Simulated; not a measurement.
**zincblende-structured GdBi**

Method: HSE06, scalar-relativistic; collinear spin; PAW, 420 eV, 4×4×4 k-mesh, Gaussian smearing of 0.05 eV. The datasets are the program's generated set soft_2.

```
CELL_PARAMETERS angstrom
0.00000 3.56201 3.56201
3.56201 0.00000 3.56201
3.56201 3.56201 0.00000
ATOMIC_POSITIONS crystal
Gd 0.00000 0.00000 0.00000
Bi 0.25000 0.25000 0.25000
```

This is a trial structure: such lanthanide and actinide compounds mostly take the rock-salt structure.

Magnetic state: ferromagnetic, site spin moments Gd 7.06; Bi -0.06 μB.

The cell above was scaled in volume, its shape and atoms being fixed by the lattice's symmetry. Energies are counted from the cell above.

The volume is at zero pressure for this level.

```csv
V (Å³/atom),ΔE (meV/atom),P (GPa),gap on the mesh (eV),largest moment (μB)
43.39,8.5,1.54,1.66,7.06
44.29,2.1,0.73,1.69,7.06
45.19,0.0,0.00,1.71,7.06
46.10,1.9,-0.66,1.73,7.07
47.00,7.4,-1.26,1.74,7.07
```

(1) What do the points give for the equilibrium volume, the bulk modulus and its pressure derivative (third-order Birch–Murnaghan)?

Answer:

(1) V0 = 45.20 Å³/atom, B0 = 35 GPa, B0′ = 4.0.

B0·V0 = 34.9 GPa × 45.20 Å³ = 9.85 eV/atom sets the scale: near the minimum ΔE ≈ ½ B0 V0 x², with x = V/V0 − 1, and a pressure of 0.3 GPa squeezes the volume by about 1 %. At the ends of the curve: x = −4.0 % predicts 7.9 meV/atom and the run gives 8.5; x = +4.0 % predicts 7.9 meV/atom and the run gives 7.4. The curve is steeper than the parabola on the compressed side and flatter on the expanded side: the bulk modulus rises with pressure.

For elements this heavy, spin–orbit coupling would shift levels and gaps; it isn't included here. The run wasn't fully tested for a lower electronic state. Pressures of hybrids are less tightly converged. Site moments are of spin, integrated over atomic spheres. No antiparallel order was tried.

Time and hardware: 5 of the runs behind this (HSE06 single point; inputs of 2 atoms) needed 50 s to 4.9 min of wall time each (median 52 s), on 4 threads (processor not recorded). The program was a development build.
